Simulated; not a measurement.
Input

```yaml
crystal:
  lattice:
    - [-1.857869639, 1.857869639, 1.857869639]
    - [1.857869639, -1.857869639, 1.857869639]
    - [1.857869639, 1.857869639, -1.857869639]
  atoms:
    - { symbol: Hf, position: [0.0, 0.0, 0.0] }
hamiltonian:
  xc: blyp
  pseudopotentials:
    kind: paw
    paw:
      Hf: "pseudopotentials/Hf.paw"
basis:
  ecutwfc: 420
  fft_grid_basis: typed
kpoints:
  mp_grid: { grid: [14, 14, 14], shift: [0, 0, 0] }
magnetization:
  spin_polarized: false
scf:
  occupations: { method: fermi_dirac, width: 0.1 }
  lower_state_search: "off"
output:
  stress: true
```

Output

```
Engine: dft, aarch64-unknown-linux-gnu
Pseudopotentials: kind: paw
Pseudopotential: Hf, paw, valence charge 26, recommended cutoff 420 eV (normal) 
Functional definition: BLYP
  parameter beta = 0.0042
  parameter a = 0.04918
  parameter b = 0.132
  parameter c = 0.2533
  parameter d = 0.349
  exchange = b88_x(beta = beta)
  correlation = lyp_c(a = a, b = b, c = c, d = d)
Crystal: 1 atoms, lattice volume = 25.651 Å³
Basis set: ecut = 420 eV, 531 PW (Γ), exchange–correlation on 48×48×48 points (8 copies of the dense FFT grid, shifted against one another)
Bands: 17, of which v1, the nominal top of the filled ones, is band 13 counted from 1 (12 counted from 0)
Symmetry: 48 space group operations
Space group: Im-3m (ITA 229), of the structure as read, at distance tolerance 2.9e-5 Å
k-points: 104 of 2744
Non-local potential: Hf, projectors of the file, l = 0: 3, l = 1: 2, l = 2: 2, l = 3: 3
PAW form: soft (Blöchl's): semilocal exchange-correlation on the pseudo side does not see the compensation charge
PAW frozen core: Hf, regenerated for the run's functional, and the local potential with it (the file was generated under x = pbe(κ = 0.804, μ = 0.2195149727645171), c = pbe(β = 0.06672455060314922))
PAW one-centre angular grid: Hf, 590 points (default); XC on 64 Gauss nodes
Initial density: superposition of atomic densities (neutral atoms: chi_scale 0, normalization atom), corrected by the library's trained network
Initial wavefunctions: pseudopotential atomic-orbital guess
Functional: x = b88, c = lyp
SCF iter   1: F=—  HF=-15744.789756 eV  |F-HF|=—  |Δ(HF+E_count)|=         —  Δρ=7.67e-3  dr2=1.47e-2  ethr=1.77e-3  ⟨swp⟩=4.8  Hψ=7366  notcnv=0
SCF iter   2: F=—  HF=-15744.787942 eV  |F-HF|=—  |Δ(HF+E_count)|=   1.81e-3  Δρ=5.07e-3  dr2=7.63e-3  ethr=5.64e-5  ⟨swp⟩=1.0  Hψ=2618  notcnv=0
SCF iter   3: F=—  HF=-15744.787578 eV  |F-HF|=—  |Δ(HF+E_count)|=   3.64e-4  Δρ=1.73e-3  dr2=5.63e-4  ethr=2.94e-5  ⟨swp⟩=2.1  Hψ=2785  notcnv=0
SCF iter   4: F=—  HF=-15744.786921 eV  |F-HF|=—  |Δ(HF+E_count)|=   6.56e-4  Δρ=4.63e-4  dr2=2.15e-5  ethr=2.17e-6  ⟨swp⟩=2.1  Hψ=3249  notcnv=0
SCF iter   5: F=—  HF=-15744.786964 eV  |F-HF|=—  |Δ(HF+E_count)|=   4.29e-5  Δρ=1.49e-4  dr2=3.21e-6  ethr=8.28e-8  ⟨swp⟩=2.1  Hψ=3200  notcnv=0
SCF iter   6: F=—  HF=-15744.786968 eV  |F-HF|=—  |Δ(HF+E_count)|=   3.67e-6  Δρ=3.81e-5  dr2=2.69e-7  ethr=1.23e-8  ⟨swp⟩=2.0  Hψ=2748  notcnv=0
SCF iter   7: F=-15744.786968 eV  HF=-15744.786968 eV  |F-HF|=1.27e-10  |Δ(HF+E_count)|=   4.42e-7  Δρ=1.25e-5  dr2=2.69e-8  ethr=3.85e-10  ⟨swp⟩=4.6  Hψ=6723  notcnv=0
SCF 1 converged in 7 iterations: F = -15744.786968 eV  dr2 = 2.69e-8
SCF converged after 7 iterations
Free energy (F): -15744.786968 eV
Harris-Foulkes:  -15744.786968 eV  (|F-HF|=1.27e-10)
Internal energy: -15744.710144 eV  (E = F + TS)
E sigma→0 (E₀):  -15744.748556 eV
Entropy (-TS):   -0.076825 eV (-76.825 meV/atom)
Fermi energy:    17.273399 eV
--- Per-component energies (eV) ---
  E_band       = -31.674567
  E_kinetic    = 420.921623
  E_local      = -5430.387748  (includes V_loc(G=0)·N_el)
  E_nonlocal   = -1246.596360
  E_hartree    = 2527.982057
  E_xc         = -295.888443
  E_vxc        = -259.450963  (∫ρ·V_xc dr)
  E_paw        = -6953.954284  (= ΣΔE_a)
  E_vpaw       = 1427.876924  (= ΣTr[D̂ρ^β])
  E_aug_tail   = -0.000001  (compensation charges beyond the density's cutoff)
  E_ewald      = -4766.868619
  E_core_change = 0.081632  (= ΣΔE_core)
  E_smearing   = -0.076825  (= −TS)
  E_closure    = 0.000000  (closes the sum)
  Σ components = -15744.786968   (vs F -15744.786968, Δ=0.00e0)
--- Stress (GPa, compression-positive) ---
       -8.766240       0.000000       0.000000
        0.000000      -8.766240       0.000000
        0.000000      -0.000000      -8.766240
  P = ⅓ Tr σ = -8.7662 GPa (-87.662 kbar)
```

The BLYP equation of state behind this took 1.2 s (wall time) on 2 threads (processor not recorded). The program was a development build.
